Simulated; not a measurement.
The calculation used an electronic-structure code, DFT PBE, scalar-relativistic, plane waves, PAW. Cutoff 420 eV, Γ-centred meshes of about 0.25 Å⁻¹ or finer for metals and 0.3 Å⁻¹ for insulators (2π included), Gaussian smearing. No spin polarisation.

These are static total energies at zero pressure.

Two relaxed structures of LaAl₃N₂:

A.

```yaml
crystal:
  lattice:
    - [4.44035, -2.03780, 0.00000]
    - [4.44035, 2.03780, 0.00000]
    - [-3.34235, 0.00000, 5.53047]
  atoms:
    - { symbol: La, position: [0.06360, 0.06360, 0.58708] }
    - { symbol: Al, position: [0.61056, 0.61056, 0.22545] }
    - { symbol: Al, position: [0.89227, 0.89227, 0.94846] }
    - { symbol: Al, position: [0.28105, 0.28105, 0.16363] }
    - { symbol: N, position: [0.77861, 0.77861, 0.13309] }
    - { symbol: N, position: [0.37389, 0.37389, 0.94229] }
```

B.

```yaml
crystal:
  lattice:
    - [2.45663, 1.41833, 4.42789]
    - [-2.45663, 1.41833, 4.42789]
    - [0.00000, -2.83667, 4.42789]
  atoms:
    - { symbol: La, position: [0.00000, 0.00000, 0.00000] }
    - { symbol: Al, position: [0.50000, 0.50000, 0.50000] }
    - { symbol: Al, position: [0.77270, 0.77270, 0.77270] }
    - { symbol: Al, position: [0.22729, 0.22729, 0.22729] }
    - { symbol: N, position: [0.63581, 0.63581, 0.63581] }
    - { symbol: N, position: [0.36419, 0.36419, 0.36419] }
```

Problem. Which form is favoured at zero pressure, and by what margin per atom?

Solution. A is lower, by 42 meV/atom. A has space group Cm (No. 8), 16.7 Å³/atom and no gap on its mesh; B has space group R-3m (No. 166), 15.4 Å³/atom and no gap. Counting N atoms around Al and La (those within 1.25 times the shortest such distance or 1.15 times the sum of covalent radii, 1.27 where that leaves under three; a slash parts the counts of unlike sites), A has La 2, Al 2/3 and B has La 6, Al 1/2. The lower one is the more open, so pressure narrows the difference. In A, La is surrounded by 1 N at 2.51 Å, 1 N at 2.71 Å, 10 Al at 3.19–3.58 Å, 2 N at 3.64 Å, 4 N at 4.03–4.13 Å, 2 La at 4.08 Å and 1 Al at 4.08 Å; Al on its first site has 2 N at 1.87–1.95 Å, 5 Al at 2.69–2.74 Å, 3 La at 3.29–3.45 Å and 2 N at 3.37 Å; N on its first site has 2 Al at 1.87–1.92 Å, 2 Al at 2.05 Å and 1 La at 2.71 Å; 3 more sites not described. In B, around La lie 6 N at 2.87 Å, 8 Al at 3.02–3.17 Å and 6 Al at 3.60 Å; Al on a site of symmetry -3m has 2 N at 1.80 Å, 6 Al at 2.95 Å and 6 La at 3.60 Å; N is surrounded by 2 Al at 1.80–1.82 Å and 3 La at 2.87 Å; 1 more site not described. Both come from trial cells of a structure search.

Cells relaxed within their symmetry can be saddle points.

Of two of the runs behind this (PBE cell relaxation; inputs of 6 atoms), the shorter took 2.7 min of wall time and the longer 3.8 min, on one thread of Arm Neoverse V2. Launch command: `dft run input.yaml --threads 1 --pin off --max-ram 2560MiB --backend cpu --events-out ev --progress --plain --runs-dir out`. The hosts were shared with other jobs. The program was a development build.
